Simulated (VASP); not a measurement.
# AlN: convergence, energy and pressure at two fixed cells

AlN, P1 (no. 1), 4 atoms in the cell. VdW-DF-cx; PAW potentials Al, N (PBE set). VASP 6.6.1.

Wanted: energy difference within 1 meV/atom; pressure within 0.1 GPa; forces within 0.005 eV/Å; gap on the mesh within 0.01 eV.

Second cell: the displaced cell, volume scaled by 1.03.

The series start from ENCUT (eV): 520; k mesh: 6 x 6 x 4; PREC and ADDGRID: Accurate; LASPH: yes; EDIFF (eV): 1e-7; ALGO and mixing: Normal; LREAL: no; GGA_COMPAT: no. Each series keeps the choices made before it, and each single choice may use up half of a tolerance. Times cover all steps of a run.

## ENCUT (eV)

| ENCUT (eV) | Energy difference (meV/atom) | Pressure (GPa) | Forces, largest deviation (eV/Å) | Gap on the mesh (eV) |
|---|---|---|---|---|
| 300 | 1.1 | -19.05 | 0.0190 | 4.087 |
| 350 | 3.2 | -7.97 | 0.0109 | 4.155 |
| 400 | 2.2 | -2.00 | 0.0073 | 4.168 |
| 450 | 2.4 | 0.76 | 0.0003 | 4.178 |
| 520 | 2.6 | 1.57 | 0.0009 | 4.179 |
| 600 | 2.6 | 1.44 | 0.0007 | 4.180 |
| 700 | 2.5 | 1.43 | 0.0002 | 4.181 |
| 800 | 2.5 | 1.58 | 0.0000 | 4.183 |
| 900 | 2.5 | 1.67 | 0.0000 | 4.183 |
| 1000 | 2.5 | 1.69 | 0.0001 | 4.183 |
| 1200 (reference) | 2.5 | 1.67 | 0.0000 | 4.183 |

Chosen: 900, the loosest value from which every tighter one stays within half of the tolerance.

## k mesh

| k mesh | Energy difference (meV/atom) | Pressure (GPa) | Forces, largest deviation (eV/Å) | Gap on the mesh (eV) |
|---|---|---|---|---|
| 4 x 4 x 2 | 2.6 | 1.62 | 0.0184 | 4.179 |
| 6 x 6 x 4 | 2.5 | 1.67 | 0.0012 | 4.183 |
| 8 x 8 x 6 | 2.5 | 1.67 | 0.0001 | 4.183 |
| 12 x 12 x 6 (reference) | 2.5 | 1.68 | 0.0000 | 4.183 |

Chosen: 6 x 6 x 4.

## PREC and ADDGRID

| PREC and ADDGRID | Energy difference (meV/atom) | Pressure (GPa) | Forces, largest deviation (eV/Å) | Gap on the mesh (eV) |
|---|---|---|---|---|
| Low | 2.5 | 1.67 | 0.0008 | 4.183 |
| Normal | 2.5 | 1.67 | 0.0000 | 4.183 |
| Accurate | 2.5 | 1.67 | 0.0000 | 4.183 |
| Accurate, ADDGRID (reference) | 2.5 | 1.67 | 0.0000 | 4.183 |

Chosen: Low.

## LASPH

| LASPH | Energy difference (meV/atom) | Pressure (GPa) | Forces, largest deviation (eV/Å) | Gap on the mesh (eV) | Time (s) |
|---|---|---|---|---|---|
| no | 2.5 | 1.67 | 0.0008 | 4.183 | 15 |
| yes (reference) | 2.5 | 1.67 | 0.0000 | 4.183 | 15 |

Chosen: no.

## EDIFF (eV)

| EDIFF (eV) | Energy difference (meV/atom) | Pressure (GPa) | Forces, largest deviation (eV/Å) | Gap on the mesh (eV) | Time (s) |
|---|---|---|---|---|---|
| 0.0001 | 2.5 | 1.60 | 0.0003 | 4.182 | 13 |
| 1e-5 | 2.5 | 1.61 | 0.0001 | 4.182 | 13 |
| 1e-6 | 2.5 | 1.68 | 0.0003 | 4.183 | 16 |
| 1e-7 | 2.5 | 1.67 | 0.0000 | 4.183 | 15 |
| 1e-8 (reference) | 2.5 | 1.67 | 0.0000 | 4.183 | 16 |

Chosen: 1e-6.

## ALGO and mixing

| ALGO and mixing | Energy difference (meV/atom) | Pressure (GPa) | Forces, largest deviation (eV/Å) | Gap on the mesh (eV) | Time (s) |
|---|---|---|---|---|---|
| Normal | 2.5 | 1.68 | 0.0000 | 4.183 | 16 |
| Fast | 2.5 | 1.67 | 0.0003 | 4.183 | 16 |
| All | 2.5 | 1.66 | 0.0016 | 4.183 | 16 |
| Damped, TIME 0.4 | 2.5 | 1.67 | 0.0003 | 4.183 | 19 |

Chosen: Normal; no other choice that stays within half of the tolerance saves 30 % of the time.

## LREAL

| LREAL | Energy difference (meV/atom) | Pressure (GPa) | Forces, largest deviation (eV/Å) | Gap on the mesh (eV) | Time (s) |
|---|---|---|---|---|---|
| no | 2.5 | 1.68 | 0.0000 | 4.183 | 16 |
| Auto | 7.4 | 1.00 | 0.1644 | 4.183 | 15 |

Chosen: no.

## GGA_COMPAT

| GGA_COMPAT | Energy difference (meV/atom) | Pressure (GPa) | Forces, largest deviation (eV/Å) | Gap on the mesh (eV) | Time (s) |
|---|---|---|---|---|---|
| no | 2.5 | 1.68 | 0.0000 | 4.183 | 16 |
| yes | 2.5 | 1.68 | 0.0001 | 4.183 | 14 |

Chosen: no.

## All choices together

| Input | Energy difference (meV/atom) | Pressure (GPa) | Forces, largest deviation (eV/Å) | Gap on the mesh (eV) |
|---|---|---|---|---|
| program defaults, coarse mesh (naive) | 2.3 | -2.05 | 0.0213 | 4.164 |
| chosen settings | 2.5 | 1.68 | 0.0022 | 4.183 |
| reference settings throughout | 2.5 | 1.67 | 0.0000 | 4.183 |

The tolerance is met.

## The input

INCAR:
```
  AGGAC = 0.0
  ALGO = Normal
  EDIFF = 1E-6
  ENCUT = 900
  GGA = CX
  GGA_COMPAT = F
  ISIF = 2
  ISMEAR = 0
  KPAR = 4
  LASPH = F
  LCHARG = F
  LREAL = F
  LUSE_VDW = T
  LWAVE = F
  NBANDS = 16
  NELM = 150
  PREC = Low
  SIGMA = 0.02
```

KPOINTS:
```
Automatic mesh
0
Gamma
  6 6 4
  0 0 0
```

POSCAR.step1:
```
AlN
1.0
    3.1438237868      0.0000000000      0.0000000000
   -1.5719118934      2.7226312644      0.0000000000
    0.0000000000      0.0000000000      5.0303200392
Al N
2 2
Direct
    0.6666666700      0.3333333300      0.5000000000
    0.3333333300      0.6666666700      0.0000000000
    0.6666666700      0.3333333300      0.8800000000
    0.3418457600      0.6751790900      0.3885124300
```

POSCAR.step2:
```
AlN
1.0
    3.1130000000      0.0000000000      0.0000000000
   -1.5565000000      2.6959370820      0.0000000000
    0.0000000000      0.0000000000      4.9810000000
Al N
2 2
Direct
    0.6666666700      0.3333333300      0.5000000000
    0.3333333300      0.6666666700      0.0000000000
    0.6666666700      0.3333333300      0.8800000000
    0.3418457600      0.6751790900      0.3885124300
```

Commands (each step's output is kept before the next begins):
```
cat potpaw_PBE.64/Al/POTCAR potpaw_PBE.64/N/POTCAR > POTCAR
cp POSCAR.step1 POSCAR
mpirun -np 4 vasp_std > vasp.out
rm WAVECAR CHG
cp POSCAR.step2 POSCAR
mpirun -np 4 vasp_std > vasp.out
```

Limits: One atom is displaced by 0.05 Å on purpose; pressure, forces and gap belong to that cell (POSCAR.step2), and the energy difference is that of POSCAR.step1 less this one; the gap is that of the mesh's own k points, so odd and even meshes can disagree.

The chosen input took VASP 6.6.1 16 s on 4 cores (Intel Xeon 6975P-C (Granite Rapids)), a shared host.

## An input that fails: LUSE_VDW

It runs to its end, but against the unchanged starting input it is off by 8.2 meV/atom in the energy difference, 4.25 GPa in the pressure, 0.0166 eV/Å in the forces, 0.206 eV in the gap on the mesh.

Changes against the starting input:
```
(all steps)
- LUSE_VDW = True
```
